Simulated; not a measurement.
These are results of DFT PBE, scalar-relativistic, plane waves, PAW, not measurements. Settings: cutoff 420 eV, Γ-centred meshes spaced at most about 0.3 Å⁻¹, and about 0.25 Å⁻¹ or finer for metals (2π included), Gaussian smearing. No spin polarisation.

These are static total energies at zero pressure.

Two forms of Ta₄O were relaxed alike.

A.

Space group C2/m (No. 12). a = 5.911 Å, b = 9.353 Å, c = 2.914 Å, α = 90.00°, β = 102.50°, γ = 90.00°
```json
{"atom": "Ta", "site": "4g", "symmetry": "2", "x": "0.5000", "y": "0.2457", "z": "0.0000"}
{"atom": "Ta", "site": "4i", "symmetry": "m", "x": "0.7803", "y": "0.0000", "z": "0.6007"}
{"atom": "O", "site": "2b", "symmetry": "2/m", "x": "0.5000", "y": "0.0000", "z": "0.0000"}
```

B.

Space group P4/mmm (No. 123). a = 3.255 Å, b = 3.255 Å, c = 7.395 Å, α = 90.00°, β = 90.00°, γ = 90.00°
| atom | site | symmetry | x | y | z |
| --- | --- | --- | --- | --- | --- |
| Ta | 1b | 4/mmm | 0.0000 | 0.0000 | 0.5000 |
| Ta | 2h | 4mm | 0.5000 | 0.5000 | 0.7829 |
| Ta | 1a | 4/mmm | 0.0000 | 0.0000 | 0.0000 |
| O | 1d | 4/mmm | 0.5000 | 0.5000 | 0.5000 |

Question: Which form is favoured at zero pressure, and by what margin per atom?

Answer: A is lower, by 124 meV/atom. A has space group C2/m (No. 12), 15.7 Å³/atom and no gap on its mesh; B has space group P4/mmm (No. 123), 15.7 Å³/atom and no gap. Counting Ta atoms around O (those within 1.25 times the shortest such distance or 1.15 times the sum of covalent radii; a plus sign parts nearer from farther groups), A has O 6 and B has O 2+4. In A, around Ta on a site of symmetry 2 lie 1 O at 2.30 Å, 6 Ta at 2.84–2.96 Å, 4 Ta at 3.14–3.20 Å, 2 Ta at 3.38 Å and 2 Ta at 3.67 Å; Ta on a site of symmetry m is surrounded by 2 O at 2.13–2.22 Å, 5 Ta at 2.78–2.91 Å and 8 Ta at 3.09–3.38 Å; O has 6 Ta at 2.13–2.30 Å. In B, around Ta on a site of symmetry 4/mmm lie 4 O at 2.30 Å, 12 Ta at 3.11–3.25 Å and 2 Ta at 3.70 Å; Ta on a site of symmetry 4mm is surrounded by 1 O at 2.09 Å, 4 Ta at 2.81 Å and 9 Ta at 3.11–3.25 Å; O has 2 Ta at 2.09 Å and 4 Ta at 2.30 Å; 1 more site not described. Origin: A, invented, then shaken at random and relaxed again; B, reached from a Materials Project cell. Shaken at random and relaxed again, B came back. Checks on A: no imaginary mode at Γ (other wave vectors untested).

These runs have no spin–orbit coupling, which can matter for Ta.
